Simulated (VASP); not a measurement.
## Lattice of LiF (Griceite), functional by functional

Which functional gives which lattice for LiF (Griceite)? The starting structure is a measured crystal structure from the Crystallography Open Database. The first relaxation on each setting starts from this cell expanded by 3 % in volume.

Main program and level: VASP 6.6.1; Kohn-Sham DFT with plane waves and PAW; PBEsol, LDA, PBE, PBEsol + D3(BJ), r2SCAN, r2SCAN + rVV10, vdW-DF-cx and AM05.

**1. The starting structure**

It takes space group Fm-3m (No. 225, cubic). Conventional cell: a = 4.028 Å, b = 4.028 Å, c = 4.028 Å, α = 90.00°, β = 90.00°, γ = 90.00°. Nearest to F lie 6 Li at 2.01 Å. Li has 6 F at 2.01 Å nearest. Farther neighbours and most contacts between anions are not listed.

Structure file:

```xyz
2
Lattice="0.0000 2.0140 2.0140 2.0140 0.0000 2.0140 2.0140 2.0140 0.0000" Properties=species:S:1:pos:R:3 pbc="T T T"
F     2.0140    2.0140    2.0140
Li    0.0000    0.0000    0.0000
```

**2. Relaxation with PBEsol**

PBEsol restores the gradient expansion of exchange and is tuned for the cells of solids. This run starts from the cell of an earlier relaxation, which isn't shown; the restart sets up the plane waves anew.

Input file INCAR:

```
SYSTEM = LiF
PREC = Accurate
ENCUT = 650
EDIFF = 1E-06
NELM = 100
ISMEAR = 0
SIGMA = 0.03
LREAL = .FALSE.
ALGO = Normal
GGA = PS
NBANDS = 11
LORBIT = 11
LWAVE = .FALSE.
LCHARG = .FALSE.
KPAR = 4
IBRION = 2
NSW = 50
ISIF = 3
EDIFFG = -0.006
```

Input file POSCAR:

```
LiF
1.0
    0.0000000000      1.9977167647      1.9977167647
    1.9977167647      0.0000000000      1.9977167647
    1.9977167647      1.9977167647      0.0000000000
F Li
1 1
Direct
    0.5000000000      0.5000000000      0.5000000000
    0.0000000000      0.0000000000      0.0000000000
```

Input file KPOINTS:

```
Automatic mesh
0
Gamma
10 10 10
0 0 0
```

Potentials, in the order of the species: F and Li_sv (PBE family, release 64).

Run with:

```bash
> mpirun -np 4 vasp_std
```

What it wrote:

```text
[banner, memory and clock lines left out]
running    4 mpi-ranks, on    1 nodes
 distrk:  each k-point on    1 cores,    4 groups
 distr:  one band on    1 cores,    1 groups

 POSCAR found type information on POSCAR F Li
 POSCAR found :  2 types and       2 ions
|                                                                             |
|               ----> ADVICE to this user running VASP <----                  |
|                                                                             |
|     You enforced a specific xc type in the INCAR file but a different       |
|     [... a line on the potential file left out ...]
|     I HOPE YOU KNOW WHAT YOU ARE DOING!                                     |
|                                                                             |

 LDA part: xc-table for (Slater+PW92), standard interpolation
 POSCAR, INCAR and KPOINTS ok, starting setup
 FFT: planning ... GRIDC
 FFT: planning ... GRID_SOFT
 FFT: planning ... GRID
 WAVECAR not read
 entering main loop
       N       E                     dE             d eps       ncg     rms          rms(c)
DAV:   1     0.393733534859E+02    0.39373E+02   -0.61046E+03  1050   0.107E+03
DAV:   2    -0.888457263891E+01   -0.48258E+02   -0.47299E+02  1198   0.218E+02
DAV:   3    -0.102575421962E+02   -0.13730E+01   -0.13675E+01  1338   0.329E+01
DAV:   4    -0.102797577695E+02   -0.22216E-01   -0.22213E-01  1307   0.432E+00
DAV:   5    -0.102800211459E+02   -0.26338E-03   -0.26337E-03  1347   0.342E-01    0.405E+00
DAV:   6    -0.985661824386E+01    0.42340E+00   -0.20305E+00  1193   0.951E+00    0.139E+00
DAV:   7    -0.985450819470E+01    0.21100E-02   -0.16917E-02  1436   0.126E+00    0.842E-01
DAV:   8    -0.985655592469E+01   -0.20477E-02   -0.12115E-02  1392   0.134E+00    0.106E-01
DAV:   9    -0.985657831715E+01   -0.22392E-04   -0.10415E-03  1240   0.312E-01    0.432E-02
DAV:  10    -0.985662767998E+01   -0.49363E-04   -0.10101E-04  1188   0.848E-02    0.103E-02
DAV:  11    -0.985662811374E+01   -0.43376E-06   -0.44368E-06  1398   0.228E-02
   1 F= -.98566281E+01 E0= -.98566281E+01  d E =-.985663E+01
 curvature:   0.00 expect dE= 0.000E+00 dE for cont linesearch  0.000E+00
 trial: gam= 0.00000 g(F)=  0.630E-60 g(S)=  0.366E-06 ort = 0.000E+00 (trialstep = 0.100E+01)
 search vector abs. value=  0.367E-06
 reached required accuracy - stopping structural energy minimisation
```

Wall time 1.6 s (4 MPI ranks of Intel Xeon 6975P-C (Granite Rapids), shared host); peak memory 0.48 GiB.

The logs omit lines about the potential files and the build; timing stands in the text.

OUTCAR, selected parts (step 2):

```text
ion  position               nearest neighbor table
   1  0.500  0.500  0.500-   2 2.00   2 2.00   2 2.00   2 2.00   2 2.00   2 2.00
   2  0.000  0.000  0.000-   1 2.00   1 2.00   1 2.00   1 2.00   1 2.00   1 2.00

  LATTYP: Found a face centered cubic cell.
 ALAT       =     3.9954335294

 Subroutine GETGRP returns: Found 48 space group operations
 (whereof 48 operations were pure point group operations)

The static configuration has the point symmetry O_h .

 Found     47 irreducible k-points:

   k-points           NKPTS =     47   k-points in BZ     NKDIM =     47   number of bands    NBANDS=     11

   dimension x,y,z NGX =    24 NGY =   24 NGZ =   24
   dimension x,y,z NGXF=    48 NGYF=   48 NGZF=   48

   ENCUT  =  650.0 eV  47.77 Ry    6.91 a.u.   5.87  5.87  5.87*2*pi/ulx,y,z

   NELECT =      10.0000    total number of electrons

 k-points in reciprocal lattice and weights: Automatic mesh
   0.00000000  0.00000000  0.00000000       0.001
   0.10000000  0.00000000  0.00000000       0.008
   0.20000000  0.00000000  0.00000000       0.008
   0.30000000  0.00000000  0.00000000       0.008
   0.40000000  0.00000000  0.00000000       0.008
   0.50000000  0.00000000  0.00000000       0.004
   0.10000000  0.10000000  0.00000000       0.006
   0.20000000  0.10000000  0.00000000       0.024
   0.30000000  0.10000000  0.00000000       0.024
[...]
-0.30000000  0.40000000  0.20000000       0.024
  -0.30000000  0.50000000  0.20000000       0.012

 average (electrostatic) potential at core
       1 -76.5546       2 -60.3553

 E-fermi :  -0.7725

 k-point     1 :       0.0000    0.0000    0.0000
  band No.  band energies     occupation
      1     -41.1129      2.00000
      2     -20.8968      2.00000
      3      -0.9659      2.00000
      4      -0.9659      2.00000
      5      -0.9659      2.00000
      6       8.1659      0.00000
      7      23.1780      0.00000
      8      23.1780      0.00000
      9      23.1783      0.00000
     10      23.3877      0.00000
    ...

 k-point     2 :       0.1000    0.0000    0.0000
  band No.  band energies     occupation
      1     -41.1059      2.00000
      2     -20.8558      2.00000
      3      -1.2668      2.00000
      4      -0.9898      2.00000
      5      -0.9898      2.00000
      6       8.4605      0.00000
      7      20.3415      0.00000
      8      21.8564      0.00000
      9      21.8564      0.00000
     10      24.4859      0.00000
    ...

 k-point     3 :       0.2000    0.0000    0.0000
  band No.  band energies     occupation
      1     -41.0882      2.00000
      2     -20.7462      2.00000
      3      -1.9888      2.00000
      4      -1.0521      2.00000
      5      -1.0521      2.00000
      6       9.1025      0.00000
      7      17.8460      0.00000
      8      20.3394      0.00000
      9      20.3394      0.00000
     10      25.5400      0.00000
    ...

  Total        0.0022504      0.0022504      0.0022504      0.0000000      0.0000000      0.0000000
  in kB        0.2261221      0.2261221      0.2261221      0.0000000      0.0000000      0.0000000
  external PRESSURE =       0.2261221 kB  Pullay stress =       0.0000000 kB

  energy-cutoff  :      650.00
  volume of cell :       15.95
      direct lattice vectors                 reciprocal lattice vectors
     0.000000000  1.997716765  1.997716765    -0.250285731  0.250285731  0.250285731
     1.997716765  0.000000000  1.997716765     0.250285731 -0.250285731  0.250285731
     1.997716765  1.997716765  0.000000000     0.250285731  0.250285731 -0.250285731

 POSITION                                       TOTAL-FORCE (eV/Angst)
 -----------------------------------------------------------------------------------
      1.99772      1.99772      1.99772         0.000000      0.000000     -0.000000
      0.00000      0.00000      0.00000        -0.000000     -0.000000      0.000000
 -----------------------------------------------------------------------------------
    total drift:                               -0.000000     -0.000000      0.000000

  FREE ENERGIE OF THE ION-ELECTRON SYSTEM (eV)
  ---------------------------------------------------
  free  energy   TOTEN  =        -9.8566281137 eV

  energy  without entropy=       -9.8566281137  energy(sigma->0) =       -9.85662811

 reached required accuracy - stopping structural energy minimisation

 total charge
# of ion       s       p       d       tot
------------------------------------------
    1        1.721   4.404   0.000   6.125
    2        2.019   0.056   0.000   2.075
--------------------------------------------------
tot          3.740   4.460   0.000   8.200

[... 3 further parts left out ...]
```

CONTCAR:

```
LiF
   1.00000000000000
     0.0000000000000000    1.9977167647000000    1.9977167647000000
     1.9977167647000000    0.0000000000000000    1.9977167647000000
     1.9977167647000000    1.9977167647000000    0.0000000000000000
  F               Li
     1     1
Direct
     0.5000000000000000    0.5000000000000000    0.5000000000000000
     0.0000000000000000    0.0000000000000000    0.0000000000000000
```

The PAW data sets were made with PBE, which is usual practice but a small mismatch for other functionals. The run keeps the 48 symmetry operations of its start, so it cannot find a distortion of lower symmetry.

With PBEsol the relaxed cell holds 7.973 Å³ an atom, -2.41 % against the measured cell, with a = 3.995 Å.

**3. Relaxation with LDA**

LDA, the lowest rung, knows the local density alone. This run starts from the cell of an earlier relaxation, which isn't shown; the restart sets up the plane waves anew.

INCAR, as its differences from that of step 2:

```diff
@@ -9,3 +9,3 @@
 ALGO = Normal
-GGA = PS
+GGA = CA
 NBANDS = 11
```

Input file POSCAR:

```
LiF
1.0
    0.0000000000      1.9485745793      1.9485745793
    1.9485745793      0.0000000000      1.9485745793
    1.9485745793      1.9485745793      0.0000000000
F Li
1 1
Direct
    0.5000000000      0.5000000000      0.5000000000
    0.0000000000      0.0000000000      0.0000000000
```

KPOINTS is that of step 2.

The projector-augmented-wave data sets are F and Li_sv (LDA family, release 64).

Run with:

```bash
> mpirun -np 4 vasp_std
```

What it wrote:

```text
[banner, memory and clock lines left out]
running    4 mpi-ranks, on    1 nodes
[...]
LDA part: xc-table for (Slater(with rela. corr.)+CA(PZ))
 , standard interpolation
 POSCAR, INCAR and KPOINTS ok, starting setup
[...]
entering main loop
       N       E                     dE             d eps       ncg     rms          rms(c)
DAV:   1     0.386157311863E+02    0.38616E+02   -0.62212E+03  1058   0.109E+03
DAV:   2    -0.958088930546E+01   -0.48197E+02   -0.47189E+02  1202   0.219E+02
DAV:   3    -0.109779216077E+02   -0.13970E+01   -0.13914E+01  1269   0.329E+01
DAV:   4    -0.109940751826E+02   -0.16154E-01   -0.16152E-01  1224   0.391E+00
[...]
DAV:   9    -0.105040134278E+02    0.29964E-04   -0.73592E-04  1184   0.270E-01    0.373E-02
DAV:  10    -0.105040264433E+02   -0.13015E-04   -0.28650E-05  1249   0.445E-02    0.735E-03
DAV:  11    -0.105040259384E+02    0.50483E-06   -0.14109E-06  1050   0.144E-02
   1 F= -.10504026E+02 E0= -.10504026E+02  d E =-.105040E+02
[...]
reached required accuracy - stopping structural energy minimisation
```

Run time: 1.6 s. Hardware: 4 MPI ranks; peak memory 0.45 GiB.

OUTCAR, selected parts (step 3):

```text
  Total       -0.0029207     -0.0029207     -0.0029207      0.0000000      0.0000000     -0.0000000
  in kB       -0.3162443     -0.3162443     -0.3162443      0.0000000      0.0000000     -0.0000000
  external PRESSURE =      -0.3162443 kB  Pullay stress =       0.0000000 kB

 POSITION                                       TOTAL-FORCE (eV/Angst)
 -----------------------------------------------------------------------------------
      1.94857      1.94857      1.94857        -0.000000     -0.000000     -0.000000
      0.00000      0.00000      0.00000         0.000000      0.000000      0.000000
 -----------------------------------------------------------------------------------
    total drift:                               -0.000000     -0.000000      0.000000

  FREE ENERGIE OF THE ION-ELECTRON SYSTEM (eV)
  ---------------------------------------------------
  free  energy   TOTEN  =       -10.5040259384 eV

  energy  without entropy=      -10.5040259384  energy(sigma->0) =      -10.50402594

[... 2 parts as in an earlier step ...]

[... 2 further parts left out ...]
[key lines of the parts left out:]
E-fermi :  -0.3312
```

With LDA the relaxed cell holds 7.399 Å³ an atom, -9.43 % against the measured cell, with a = 3.897 Å. That is -7.20 % from PBEsol.

**4. Relaxation with PBE**

PBE, the usual starting point, adds the gradient of the density.

INCAR, as its differences from that of step 3:

```diff
@@ -9,3 +9,3 @@
 ALGO = Normal
-GGA = CA
+GGA = PE
 NBANDS = 11
```

Input file POSCAR:

```
LiF
1.0
    0.0000000000      2.0339418910      2.0339418910
    2.0339418910      0.0000000000      2.0339418910
    2.0339418910      2.0339418910      0.0000000000
F Li
1 1
Direct
    0.5000000000      0.5000000000      0.5000000000
    0.0000000000      0.0000000000      0.0000000000
```

KPOINTS is that of step 3.

PAW data sets: F and Li_sv (PBE family, release 64).

Run with:

```bash
> mpirun -np 4 vasp_std
```

What it wrote:

```text
[banner, memory and clock lines left out]
running    4 mpi-ranks, on    1 nodes
[...]
LDA part: xc-table for (Slater+PW92), standard interpolation
 POSCAR, INCAR and KPOINTS ok, starting setup
[...]
entering main loop
       N       E                     dE             d eps       ncg     rms          rms(c)
DAV:   1     0.375054356993E+02    0.37505E+02   -0.63339E+03  1082   0.108E+03
DAV:   2    -0.878020038633E+01   -0.46286E+02   -0.44618E+02  1188   0.210E+02
DAV:   3    -0.101407859962E+02   -0.13606E+01   -0.13564E+01  1366   0.326E+01
DAV:   4    -0.101542290050E+02   -0.13443E-01   -0.13440E-01  1230   0.347E+00
[...]
DAV:  10    -0.964478520965E+01   -0.92556E-04   -0.15829E-04  1180   0.107E-01    0.144E-02
DAV:  11    -0.964478886813E+01   -0.36585E-05   -0.51658E-06  1380   0.244E-02    0.194E-03
DAV:  12    -0.964478930620E+01   -0.43807E-06   -0.54742E-07  1186   0.696E-03
   1 F= -.96447893E+01 E0= -.96447893E+01  d E =-.964479E+01
[...]
DAV:   2    -0.964543791053E+01    0.45839E-02   -0.24717E-02  1151   0.110E+00    0.106E-01
DAV:   3    -0.964534258074E+01    0.95330E-04   -0.16514E-04  1321   0.131E-01    0.602E-02
DAV:   4    -0.964530174667E+01    0.40834E-04   -0.51650E-05  1579   0.651E-02    0.441E-03
DAV:   5    -0.964530252871E+01   -0.78204E-06   -0.21867E-06  1157   0.145E-02
   2 F= -.96453025E+01 E0= -.96453025E+01  d E =-.513223E-03
 trial-energy change:   -0.000513  1 .order   -0.000529   -0.000711   -0.000347
 step:   1.9519(harm=  1.9519)  dis= 0.00000  next Energy=    -9.645483 (dE=-0.694E-03)
[...]
N       E                     dE             d eps       ncg     rms          rms(c)
DAV:   1    -0.964972794655E+01   -0.44262E-02   -0.79925E-02  1061   0.248E+00    0.538E-01
DAV:   2    -0.964557335310E+01    0.41546E-02   -0.22266E-02  1136   0.104E+00    0.101E-01
DAV:   3    -0.964548669236E+01    0.86661E-04   -0.14827E-04  1310   0.124E-01    0.574E-02
DAV:   4    -0.964544947990E+01    0.37212E-04   -0.47326E-05  1581   0.622E-02    0.416E-03
DAV:   5    -0.964545022952E+01   -0.74961E-06   -0.19891E-06  1117   0.139E-02
   3 F= -.96454502E+01 E0= -.96454502E+01  d E =-.660923E-03
[...]
reached required accuracy - stopping structural energy minimisation
```

It took 2.6 s on 4 MPI ranks; peak memory 0.5 GiB; 8.4 s of CPU time.

OUTCAR, selected parts (step 4):

```text
  Total        0.0008911      0.0008911      0.0008911     -0.0000000      0.0000000     -0.0000000
  in kB        0.0860361      0.0860361      0.0860361     -0.0000000      0.0000000     -0.0000000
  external PRESSURE =       0.0860361 kB  Pullay stress =       0.0000000 kB

 POSITION                                       TOTAL-FORCE (eV/Angst)
 -----------------------------------------------------------------------------------
      2.02445      2.02445      2.02445         0.000000     -0.000000     -0.000000
      0.00000      0.00000     -0.00000        -0.000000      0.000000      0.000000
 -----------------------------------------------------------------------------------
    total drift:                               -0.000000     -0.000000      0.000000

  FREE ENERGIE OF THE ION-ELECTRON SYSTEM (eV)
  ---------------------------------------------------
  free  energy   TOTEN  =        -9.6454502295 eV

  energy  without entropy=       -9.6454502295  energy(sigma->0) =       -9.64545023

[... 2 parts as in an earlier step ...]

[... 2 further parts left out ...]
[key lines of the parts left out:]
E-fermi :  -0.8901
```

With PBE the relaxed cell holds 8.297 Å³ an atom, +1.56 % against the measured cell, with a = 4.049 Å. That is +4.07 % from PBEsol.

**5. Relaxation with PBEsol + D3(BJ)**

D3 with Becke-Johnson damping keeps a finite attraction at short range. This run starts from the cell of an earlier relaxation, which isn't shown; the restart sets up the plane waves anew.

INCAR, as its differences from that of step 4:

```diff
@@ -9,3 +9,4 @@
 ALGO = Normal
-GGA = PE
+GGA = PS
+IVDW = 12
 NBANDS = 11
```

Input file POSCAR:

```
LiF
1.0
    0.0000000000      1.9716045318      1.9716045318
    1.9716045318      0.0000000000      1.9716045318
    1.9716045318      1.9716045318      0.0000000000
F Li
1 1
Direct
    0.5000000000      0.5000000000      0.5000000000
    0.0000000000      0.0000000000      0.0000000000
```

KPOINTS is that of step 4.

Run with:

```bash
> mpirun -np 4 vasp_std
```

What it wrote:

```text
[banner, memory and clock lines left out]
running    4 mpi-ranks, on    1 nodes
[...]
[... a notice as in an earlier step ...]

 LDA part: xc-table for (Slater+PW92), standard interpolation
 POSCAR, INCAR and KPOINTS ok, starting setup
[...]
entering main loop
       N       E                     dE             d eps       ncg     rms          rms(c)
DAV:   1     0.395041508645E+02    0.39504E+02   -0.64545E+03  1066   0.110E+03
DAV:   2    -0.888530039960E+01   -0.48389E+02   -0.47560E+02  1195   0.223E+02
DAV:   3    -0.102549541271E+02   -0.13697E+01   -0.13657E+01  1344   0.335E+01
DAV:   4    -0.102706731757E+02   -0.15719E-01   -0.15718E-01  1266   0.378E+00
[...]
DAV:   9    -0.984688835517E+01   -0.25056E-04   -0.10574E-03  1235   0.319E-01    0.425E-02
DAV:  10    -0.984693376115E+01   -0.45406E-04   -0.90387E-05  1192   0.829E-02    0.121E-02
DAV:  11    -0.984693376322E+01   -0.20709E-08   -0.49556E-06  1356   0.241E-02
   1 F= -.10155161E+02 E0= -.10155161E+02  d E =-.101552E+02
[...]
reached required accuracy - stopping structural energy minimisation
```

The job ended after 1.6 s (4 MPI ranks; peak memory 0.54 GiB).

From OUTCAR (step 5):

```text
 Edisp (eV)   -0.30823

  Total      -0.00281    -0.00281    -0.00281     0.00000     0.00000    -0.00000
  in kB      -0.29326    -0.29326    -0.29326     0.00000     0.00000    -0.00000
  external pressure =       -0.29 kB  Pullay stress =        0.00 kB

 POSITION                                       TOTAL-FORCE (eV/Angst)
 -----------------------------------------------------------------------------------
      1.97160      1.97160      1.97160        -0.000000     -0.000000     -0.000000
      0.00000      0.00000      0.00000         0.000000      0.000000      0.000000
 -----------------------------------------------------------------------------------
    total drift:                               -0.000000     -0.000000      0.000000

  FREE ENERGIE OF THE ION-ELECTRON SYSTEM (eV)
  ---------------------------------------------------
  free  energy   TOTEN  =       -10.1551610774 eV

  energy  without entropy=      -10.1551610774  energy(sigma->0) =      -10.15516108

[... 2 parts as in an earlier step ...]

[... 2 further parts left out ...]
[key lines of the parts left out:]
E-fermi :  -0.4175
```

With PBEsol + D3(BJ) the relaxed cell holds 7.664 Å³ an atom, -6.18 % against the measured cell, with a = 3.943 Å. That is -3.87 % from PBEsol.

(Continued in part 2 of 2.)

[Lines on the potential files, build, host, timing and source positions are cut from VASP's logs without a mark.]

[Logs are printed without paths, hosts, clocks, repeated set-up lines and the standing remarks that a program may print on its own settings, such as how far it seeks lower states.]

[Hosts, paths, dates, database ids (printed as entryN), source tags and the programs' standing remarks are cut or masked in the printed files.]
